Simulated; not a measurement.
**HfO3: from a trial structure to a relaxed crystal**

Computed with DFT PBE, scalar-relativistic, plane waves, PAW. Cutoff 420 eV, Γ-centred k mesh, Gaussian smearing, no spin polarisation in the final step.

HfO3 was placed on the sites of a reported YCd3 cell (Cmcm, No. 63), with Hf in place of Y, O in place of Cd, at a guessed volume.

```
Hf O
1.0
     2.65673   -4.09749    0.00000
     2.65673    4.09749    0.00000
     0.00000    0.00000    3.64867
Hf O
2 6
Direct
  0.63210 0.36790 0.25000
  0.36790 0.63210 0.75000
  0.17510 0.82490 0.25000
  0.82490 0.17510 0.75000
  0.11790 0.30790 0.25000
  0.88210 0.69210 0.75000
  0.30790 0.11790 0.75000
  0.69210 0.88210 0.25000
```

Cell and atoms relax at zero pressure; the relaxation can't lower the symmetry of the start. After a coarse first stage the cell is made exact in the group found at 0.06 Å.

Energies over the elements count from the elements' standard structures at the same level (O₂ as a molecule), with no empirical corrections.

Which crystal results?

It keeps Cmcm (No. 63), but not the shape of the type it started on. Conventional cell: a = 6.141 Å, b = 6.290 Å, c = 3.934 Å. Hf is coordinated by 4 O at 2.11–2.22 Å and 7 O at 2.40–2.48 Å; around O on Wyckoff site c (2 atoms of the primitive cell) lie 2 O at 2.08 Å, 2 Hf at 2.22 Å, 4 O at 2.37–2.41 Å, 1 Hf at 2.43 Å and 4 O at 2.71 Å; O on Wyckoff site g (4 atoms of the primitive cell) is coordinated by 1 O at 2.08 Å, 1 Hf at 2.11 Å, 4 O at 2.37–2.48 Å, 3 Hf at 2.40–2.48 Å and 4 O at 2.65–2.71 Å.

Space group Cmcm (No. 63). a = 6.141 Å, b = 6.290 Å, c = 3.934 Å, α = 90.00°, β = 90.00°, γ = 90.00°
| atom | site | symmetry | x | y | z |
| --- | --- | --- | --- | --- | --- |
| Hf | 4c | m2m | 0.5000 | 0.7746 | 0.2500 |
| O | 4c | m2m | 0.5000 | 0.3889 | 0.2500 |
| O | 8g | ..m | 0.3045 | 0.1197 | 0.2500 |

What are its volume, energy, density and gap?

The volume per atom is 9.50 Å³. The density is 9.90 g/cm³ and the energy over the elements is -1.80 eV/atom. The gap on the 8×8×10 mesh is 0 eV (a metal).

The final run used a 8×8×10 mesh on its 8-atom cell and 0.10 eV smearing. For metals, differences of a few meV/atom aren't resolved. Spin–orbit coupling is left out. A structure relaxed within its symmetry needn't be a true minimum. The steps took about 9 core-minutes in all.